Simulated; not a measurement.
# ThSb (rocksalt): a short molecular-dynamics run

A trajectory of ThSb (rocksalt) (16 atoms, started on the relaxed sites): 30 steps of 2 fs at constant energy, with velocities drawn for 300 K.

Program: an electronic-structure code. Level of theory: DFT PBE, scalar-relativistic, plane waves, PAW. These are calculated values, not measurements.

## 1. The starting structure

The cell holds 16 atoms (Sb8Th8): a = 9.010 Å, b = 9.010 Å, c = 9.010 Å, α = 60.00°, β = 60.00°, γ = 60.00°.

As a file:

```xyz
16
Lattice="0.0000 6.3709 6.3709 6.3709 0.0000 6.3709 6.3709 6.3709 0.0000" Properties=species:S:1:pos:R:3 pbc="T T T"
Th    3.1854    3.1854    3.1854
Sb    0.0000    0.0000    0.0000
Th    6.3709    6.3709    3.1854
Sb    3.1854    3.1854    0.0000
Th    6.3709    3.1854    6.3709
Sb    3.1854    0.0000    3.1854
Th    9.5563    6.3709    6.3709
Sb    6.3709    3.1854    3.1854
Th    3.1854    6.3709    6.3709
Sb    0.0000    3.1854    3.1854
Th    6.3709    9.5563    6.3709
Sb    3.1854    6.3709    3.1854
Th    6.3709    6.3709    9.5563
Sb    3.1854    3.1854    6.3709
Th    9.5563    9.5563    9.5563
Sb    6.3709    6.3709    6.3709
```

The cell is a 2×2×2 repeat of the one that an earlier session relaxed at this level (32.322 Å³/atom, 0.01 GPa).

## 2. Molecular dynamics

input.yaml reads:

```yaml
crystal:
  lattice:
    - [0.0, 6.3708612084, 6.3708612084]
    - [6.3708612084, 0.0, 6.3708612084]
    - [6.3708612084, 6.3708612084, 0.0]
  atoms:
    - { symbol: Th, position: [0.25, 0.25, 0.25] }
    - { symbol: Sb, position: [0.0, 0.0, 0.0] }
    - { symbol: Th, position: [0.25, 0.25, 0.75] }
    - { symbol: Sb, position: [0.0, 0.0, 0.5] }
    - { symbol: Th, position: [0.25, 0.75, 0.25] }
    - { symbol: Sb, position: [0.0, 0.5, 0.0] }
    - { symbol: Th, position: [0.25, 0.75, 0.75] }
    - { symbol: Sb, position: [0.0, 0.5, 0.5] }
    - { symbol: Th, position: [0.75, 0.25, 0.25] }
    - { symbol: Sb, position: [0.5, 0.0, 0.0] }
    - { symbol: Th, position: [0.75, 0.25, 0.75] }
    - { symbol: Sb, position: [0.5, 0.0, 0.5] }
    - { symbol: Th, position: [0.75, 0.75, 0.25] }
    - { symbol: Sb, position: [0.5, 0.5, 0.0] }
    - { symbol: Th, position: [0.75, 0.75, 0.75] }
    - { symbol: Sb, position: [0.5, 0.5, 0.5] }
basis:
  ecutwfc: 420
  ecutrho_ratio: 4
kpoints:
  mp_grid: { grid: [2, 2, 2] }
hamiltonian:
  xc: pbe
scf:
  occupations: { method: gaussian, width: 0.05 }
output:
  forces: true
  stress: true
  eigenvalues: true
md:
  timestep: 2.0
  n_steps: 30
  ensemble: nve
  temperature: 300
  initial_velocities: maxwell_boltzmann
  seed: 820678
```

On the command line:

```bash
> dft run input.yaml --threads 8 --pin off --max-ram 12288MiB --backend cpu --events-out ev --progress --plain --runs-dir out
```

Standard output, shortened:

```text
Warning: md: disabling space-group detection — thermal motion breaks the input geometry's symmetry, so no spatial operation reduces the k-mesh or symmetrises the density; time reversal is kept, so that k and −k are solved as one point where they differ and the mesh holds both, and exact [...]
Warning: output.stress: scf.convergence.dr2_threshold = 1.6e-8 eV (the default of an md: trajectory) is looser than the 1.6e-9 eV advised for a printed stress (1e-10 eV for each atom of the cell: 16). What an SCF threshold leaves in a stress goes as its square root, and in the free energy [...]
Warning: RAYON_NUM_THREADS=8 ignored (pool sized by the plan → 8); use --threads N
[...]
Pseudopotentials: kind: paw
Pseudopotential: Th, paw, valence charge 12, recommended cutoff 420 eV (normal), Th.paw
Pseudopotential: Sb, paw, valence charge 15, recommended cutoff 420 eV (normal), Sb.paw
Functional definition: PBE
[...]
Crystal: 16 atoms, lattice volume = 517.159 Å³
Basis set: ecut = 420 eV, 10081 PW (Γ), exchange–correlation on 128×128×128 points (8 copies of the dense FFT grid, shifted against one another)
Bands: 130, of which v1, the nominal top of the filled ones, is band 108 counted from 1 (107 counted from 0)
Symmetry: 1 space group operations
k-points: 8
[...]
SCF iter   1: F=—  HF=-157759.932573 eV  |F-HF|=—  |Δ(HF+E_count)|=         —  Δρ=9.88e-4  dr2=4.79e-3  ethr=1.77e-3  ⟨swp⟩=7.6  Hψ=4261  notcnv=0
[...]
md step     0: t =     0.00 fs  T =   300.0 K  F+E_penalty+E_count = -157759.92706961 eV  E_kin = 0.581670 eV  conserved = -157759.34539961 eV  P_inst = -0.0042 GPa  (8 SCF iters)
[...]
md step     3: t =     6.00 fs  T =   295.1 K  F+E_penalty+E_count = -157759.91756981 eV  E_kin = 0.572173 eV  conserved = -157759.34539698 eV  P_inst = 0.0008 GPa  (6 SCF iters)
[...]
md step     6: t =    12.00 fs  T =   280.7 K  F+E_penalty+E_count = -157759.88962539 eV  E_kin = 0.544241 eV  conserved = -157759.34538415 eV  P_inst = 0.0156 GPa  (4 SCF iters)
[...]
md step     9: t =    18.00 fs  T =   257.8 K  F+E_penalty+E_count = -157759.84526389 eV  E_kin = 0.499904 eV  conserved = -157759.34535979 eV  P_inst = 0.0391 GPa  (3 SCF iters)
[...]
md step    12: t =    24.00 fs  T =   228.4 K  F+E_penalty+E_count = -157759.78815036 eV  E_kin = 0.442825 eV  conserved = -157759.34532519 eV  P_inst = 0.0693 GPa  (2 SCF iters)
md step    13: t =    26.00 fs  T =   217.5 K  F+E_penalty+E_count = -157759.76711795 eV  E_kin = 0.421806 eV  conserved = -157759.34531206 eV  P_inst = 0.0804 GPa  (3 SCF iters)
md step    14: t =    28.00 fs  T =   206.4 K  F+E_penalty+E_count = -157759.74543233 eV  E_kin = 0.400134 eV  conserved = -157759.34529842 eV  P_inst = 0.0918 GPa  (2 SCF iters)
```

## 3. The output, continued: molecular dynamics, nve, 300 K

Output, continued, shortened:

```text
md step    15: t =    30.00 fs  T =   195.0 K  F+E_penalty+E_count = -157759.72331349 eV  E_kin = 0.378029 eV  conserved = -157759.34528446 eV  P_inst = 0.1034 GPa  (2 SCF iters)
[...]
md step    19: t =    38.00 fs  T =   149.5 K  F+E_penalty+E_count = -157759.63504013 eV  E_kin = 0.289812 eV  conserved = -157759.34522815 eV  P_inst = 0.1490 GPa  (2 SCF iters)
[...]
md step    23: t =    46.00 fs  T =   109.6 K  F+E_penalty+E_count = -157759.55771631 eV  E_kin = 0.212537 eV  conserved = -157759.34517953 eV  P_inst = 0.1876 GPa  (2 SCF iters)
[...]
md step    27: t =    54.00 fs  T =    81.7 K  F+E_penalty+E_count = -157759.50352369 eV  E_kin = 0.158375 eV  conserved = -157759.34514864 eV  P_inst = 0.2127 GPa  (2 SCF iters)
[...]
Fermi energy:    12.445809 eV
[...]
--- Forces (eV/Å), atoms counted from 1 ---
  atom   1  Th     0.19738376     0.19841132     0.15335978
  atom   2  Sb     1.16782289    -0.05065081     0.01806426
  atom   3  Th     0.29416810    -0.54624262    -0.21079403
  atom   4  Sb     0.00685000    -0.44417337     0.19189886
  atom   5  Th     0.44656711     0.48802793    -0.16155883
  atom   6  Sb     0.44701253    -0.58272081     0.21958140
  atom   7  Th    -0.46927222     0.11339650    -0.76154880
  atom   8  Sb    -0.60632034    -0.27456602     0.15378029
[...]
--- Stress (GPa, compression-positive) ---
        0.356130      -0.033155       0.014149
       -0.033155       0.189421      -0.007359
        0.014149      -0.007359       0.023562
  P = ⅓ Tr σ = 0.1897 GPa (1.897 kbar)
--- Band table (eV; the first three rows and the last of 8) ---
[...]
--- MD trajectory: 30 steps, t = 0.0 → 60.0 fs ---
  final state: T = 71.1 K   F+E_penalty+E_count = -157759.48293592 eV   E_kin = 0.137795 eV
  conserved energy: peak-to-peak 2.589e-4 eV (1.618e-5 eV/atom) over 60.0 fs
```

Wall time 2.3 min (8 threads of Arm Neoverse V2, shared host); peak memory 3 GiB.

## 4. Frames and traces

One step in 3; energies are changes from step 0; msd is the mean square displacement from the start, the centre of mass held:

| time (fs) | T (K) | potential energy change (meV/atom) | total energy change (meV/atom) | pressure (GPa) | msd Sb (Å²) | msd Th (Å²) |
| --- | --- | --- | --- | --- | --- | --- |
| 0.0 | 300 | 0.0 | 0.00 | 0.0 | 0.000 | 0.000 |
| 6.0 | 295 | 0.6 | 0.00 | 0.0 | 0.000 | 0.000 |
| 12.0 | 281 | 2.3 | 0.00 | 0.0 | 0.001 | 0.000 |
| 18.0 | 258 | 5.1 | 0.00 | 0.0 | 0.002 | 0.001 |
| 24.0 | 228 | 8.7 | 0.00 | 0.1 | 0.004 | 0.001 |
| 30.0 | 195 | 12.7 | 0.01 | 0.1 | 0.006 | 0.002 |
| 36.0 | 161 | 16.9 | 0.01 | 0.1 | 0.008 | 0.002 |
| 42.0 | 128 | 20.8 | 0.01 | 0.2 | 0.010 | 0.003 |
| 48.0 | 101 | 24.1 | 0.01 | 0.2 | 0.011 | 0.004 |
| 54.0 | 82 | 26.5 | 0.02 | 0.2 | 0.013 | 0.005 |
| 60.0 | 71 | 27.8 | 0.02 | 0.2 | 0.013 | 0.006 |

time (fs), T (K) and a bar:
```
      0.0        300 ##############################
      2.0        299 ##############################
      6.0        295 #############################
      8.0        291 #############################
     10.0        287 ############################
     14.0        274 ###########################
     16.0        266 ##########################
     18.0        258 ########################
     20.0        249 #######################
     24.0        228 #####################
     26.0        218 ###################
     28.0        206 ##################
     32.0        183 ###############
     34.0        172 #############
     36.0        161 ############
     40.0        139 #########
     42.0        128 ########
     44.0        119 ######
     46.0        110 #####
     50.0         94 ###
     52.0         87 ##
     54.0         82 #
     58.0         74 
     60.0         71
```

Pair distribution over the second half of the run:

| r (Å) | g Th–Sb |
| --- | --- |
| 0.68 | 0.00 |
| 0.84 | 0.00 |
| 1.00 | 0.00 |
| 1.16 | 0.00 |
| 1.32 | 0.00 |
| 1.48 | 0.00 |
| 1.64 | 0.00 |
| 1.80 | 0.00 |
| 1.96 | 0.00 |
| 2.12 | 0.00 |
| 2.28 | 0.00 |
| 2.44 | 0.00 |
| 2.60 | 0.00 |
| 2.76 | 0.00 |
| 2.92 | 0.10 |
| 3.08 | 6.72 |
| 3.24 | 11.53 |
| 3.40 | 0.64 |
| 3.56 | 0.00 |

First peaks of g(r) (not always the tallest), and, where a minimum follows, the mean number of second-named atoms round a first-named one up to the next minimum:

| pair | peak (Å) | height | minimum (Å) | neighbours |
| --- | --- | --- | --- | --- |
| Th–Sb | 3.16 | 12.9 | - | - |

## 5. Frames from the trajectory

Extended XYZ, with forces in eV/Å:

```xyz
16
Lattice="0.000 6.371 6.371 6.371 0.000 6.371 6.371 6.371 0.000" Properties=species:S:1:pos:R:3:forces:R:3 pbc="T T T" time_fs=10.0 T=287 dE=0.0262
Th    3.178    3.181    3.185    0.047    0.039    0.044
Sb   -0.041   -0.008    0.002    0.279   -0.018    0.008
Th    6.370    6.382    3.192    0.048   -0.108   -0.064
Sb    3.186    3.202   -0.004   -0.004   -0.117    0.045
Th    6.364    3.166    6.374    0.092    0.109   -0.035
Sb    3.177    0.020    3.172    0.121   -0.127    0.066
Th    9.555    6.375    6.381   -0.086    0.033   -0.172
Sb    6.390    3.196    3.182   -0.154   -0.064    0.043
Th    3.175    6.371    6.358   -0.017    0.050   -0.034
Sb   -0.015    3.162    3.186    0.100    0.225    0.010
Th    6.377    9.551    6.372    0.011    0.032   -0.028
Sb    3.210    6.355    3.162   -0.151    0.118    0.181
Th    6.386    6.372    9.563   -0.043   -0.043   -0.059
Sb    3.200    3.188    6.390   -0.108    0.017   -0.136
Th    9.558    9.566    9.559    0.001   -0.048    0.027
Sb    6.382    6.374    6.364   -0.137   -0.097    0.107
16
Lattice="0.000 6.371 6.371 6.371 0.000 6.371 6.371 6.371 0.000" Properties=species:S:1:pos:R:3:forces:R:3 pbc="T T T" time_fs=20.0 T=249 dE=0.0997
Th    3.171    3.178    3.184    0.090    0.076    0.079
Sb   -0.080   -0.016    0.003    0.553   -0.036    0.014
Th    6.370    6.393    3.198    0.107   -0.231   -0.119
Sb    3.187    3.217   -0.008   -0.006   -0.227    0.087
Th    6.358    3.146    6.376    0.190    0.217   -0.074
Sb    3.169    0.039    3.158    0.231   -0.253    0.121
Th    9.554    6.379    6.390   -0.194    0.064   -0.348
Sb    6.408    3.207    3.178   -0.297   -0.125    0.083
Th    3.164    6.371    6.345   -0.022    0.098   -0.053
Sb   -0.029    3.140    3.187    0.198    0.447    0.018
Th    6.383    9.545    6.373    0.016    0.057   -0.048
Sb    3.233    6.341    3.139   -0.298    0.226    0.360
Th    6.402    6.374    9.570   -0.089   -0.074   -0.120
Sb    3.214    3.190    6.409   -0.213    0.033   -0.266
Th    9.560    9.575    9.561   -0.002   -0.086    0.059
Sb    6.392    6.377    6.357   -0.264   -0.185    0.206
16
Lattice="0.000 6.371 6.371 6.371 0.000 6.371 6.371 6.371 0.000" Properties=species:S:1:pos:R:3:forces:R:3 pbc="T T T" time_fs=30.0 T=195 dE=0.2038
Th    3.164    3.174    3.184    0.128    0.112    0.107
Sb   -0.114   -0.024    0.005    0.801   -0.051    0.018
Th    6.370    6.403    3.204    0.169   -0.352   -0.163
Sb    3.188    3.231   -0.010   -0.007   -0.323    0.124
Th    6.352    3.128    6.379    0.283    0.313   -0.109
Sb    3.163    0.055    3.146    0.322   -0.371    0.164
Th    9.552    6.384    6.398   -0.306    0.092   -0.510
Sb    6.423    3.216    3.175   -0.420   -0.179    0.115
Th    3.153    6.372    6.332   -0.017    0.138   -0.055
Sb   -0.042    3.122    3.187    0.285    0.645    0.022
Th    6.390    9.540    6.374    0.015    0.074   -0.061
Sb    3.253    6.328    3.120   -0.428    0.318    0.522
Th    6.417    6.375    9.576   -0.133   -0.092   -0.173
Sb    3.227    3.193    6.425   -0.308    0.047   -0.379
Th    9.562    9.583    9.564   -0.010   -0.116    0.088
Sb    6.400    6.379    6.352   -0.374   -0.257    0.289
16
Lattice="0.000 6.371 6.371 6.371 0.000 6.371 6.371 6.371 0.000" Properties=species:S:1:pos:R:3:forces:R:3 pbc="T T T" time_fs=40.0 T=139 dE=0.3129
Th    3.158    3.171    3.184    0.159    0.148    0.129
Sb   -0.142   -0.033    0.007    1.000   -0.060    0.019
Th    6.370    6.411    3.209    0.224   -0.455   -0.193
Sb    3.188    3.242   -0.012   -0.005   -0.394    0.156
Th    6.348    3.111    6.381    0.362    0.392   -0.137
Sb    3.160    0.069    3.134    0.390   -0.470    0.194
Th    9.549    6.389    6.404   -0.402    0.112   -0.640
Sb    6.435    3.224    3.173   -0.516   -0.223    0.139
Th    3.142    6.373    6.319   -0.006    0.168   -0.041
Sb   -0.052    3.109    3.188    0.357    0.800    0.022
Th    6.396    9.535    6.374    0.007    0.083   -0.068
Sb    3.270    6.318    3.105   -0.529    0.390    0.645
Th    6.431    6.376    9.581   -0.176   -0.098   -0.212
Sb    3.237    3.196    6.439   -0.382    0.058   -0.467
Th    9.564    9.592    9.568   -0.022   -0.143    0.108
Sb    6.405    6.378    6.350   -0.462   -0.309    0.347
16
Lattice="0.000 6.371 6.371 6.371 0.000 6.371 6.371 6.371 0.000" Properties=species:S:1:pos:R:3:forces:R:3 pbc="T T T" time_fs=50.0 T=94 dE=0.4000
Th    3.152    3.168    3.184    0.181    0.178    0.144
Sb   -0.163   -0.042    0.009    1.127   -0.060    0.019
Th    6.372    6.418    3.213    0.268   -0.523   -0.210
Sb    3.189    3.249   -0.013   -0.001   -0.435    0.179
Th    6.345    3.095    6.382    0.418    0.450   -0.155
Sb    3.160    0.079    3.125    0.432   -0.543    0.212
Th    9.544    6.394    6.407   -0.461    0.120   -0.726
Sb    6.443    3.231    3.172   -0.578   -0.255    0.152
Th    3.131    6.375    6.305    0.010    0.185   -0.009
Sb   -0.059    3.102    3.190    0.407    0.895    0.018
Th    6.402    9.530    6.374   -0.007    0.082   -0.069
Sb    3.283    6.311    3.094   -0.593    0.441    0.714
Th    6.445    6.376    9.586   -0.217   -0.094   -0.236
Sb    3.243    3.200    6.449   -0.427    0.065   -0.525
Th    9.566    9.599    9.571   -0.038   -0.168    0.115
Sb    6.407    6.375    6.350   -0.523   -0.337    0.377
16
Lattice="0.000 6.371 6.371 6.371 0.000 6.371 6.371 6.371 0.000" Properties=species:S:1:pos:R:3:forces:R:3 pbc="T T T" time_fs=60.0 T=71 dE=0.4441
Th    3.147    3.167    3.186    0.197    0.198    0.153
Sb   -0.174   -0.052    0.012    1.168   -0.051    0.018
Th    6.374    6.422    3.216    0.294   -0.546   -0.211
Sb    3.189    3.254   -0.012    0.007   -0.444    0.192
Th    6.344    3.082    6.383    0.447    0.488   -0.162
Sb    3.163    0.085    3.117    0.447   -0.583    0.220
Th    9.537    6.400    6.408   -0.469    0.113   -0.762
Sb    6.446    3.235    3.172   -0.606   -0.275    0.154
Th    3.120    6.378    6.292    0.030    0.190    0.043
Sb   -0.064    3.102    3.191    0.434    0.918    0.009
Th    6.409    9.525    6.374   -0.027    0.069   -0.066
Sb    3.292    6.307    3.090   -0.614    0.471    0.718
Th    6.457    6.376    9.589   -0.256   -0.081   -0.243
Sb    3.247    3.204    6.454   -0.440    0.067   -0.548
Th    9.568    9.606    9.575   -0.057   -0.194    0.109
Sb    6.404    6.369    6.353   -0.554   -0.342    0.376
```

## 6. Outcome

| quantity | value |
| --- | --- |
| length | 30 steps of 2 fs |
| temperature, first and last step | 300 and 71 K |
| temperature, second half | mean 121 K, from 71 to 195 K |
| potential energy, second half | +22 meV/atom from the start |
| largest change of the total energy | 0.02 meV/atom |
| mean square displacement, second half | Sb 0.010, Th 0.003 Å² |

In words: The temperature starts at 300 K and averages 121 K in the second half, where it still falls, from 195 to 71 K; a mean near half the start is what vibrations about a minimum give, since they share energy equally between motion and strain. The total energy strays from its start by at most 0.02 meV/atom, under 0.1 % of the mean kinetic energy, which is good for a step of 2 fs. The farthest move is 0.18 Å, against a mean nearest distance of 3.2 Å at the start: no atom has changed site so far. A run of 60 fs with 16 atoms shows the motion but fixes no equilibrium value. Spin–orbit coupling is left out, though the cell holds Th; in elements this heavy it can shift levels and gaps by tenths of an eV. The k-mesh is coarse, so small energy differences aren't converged.
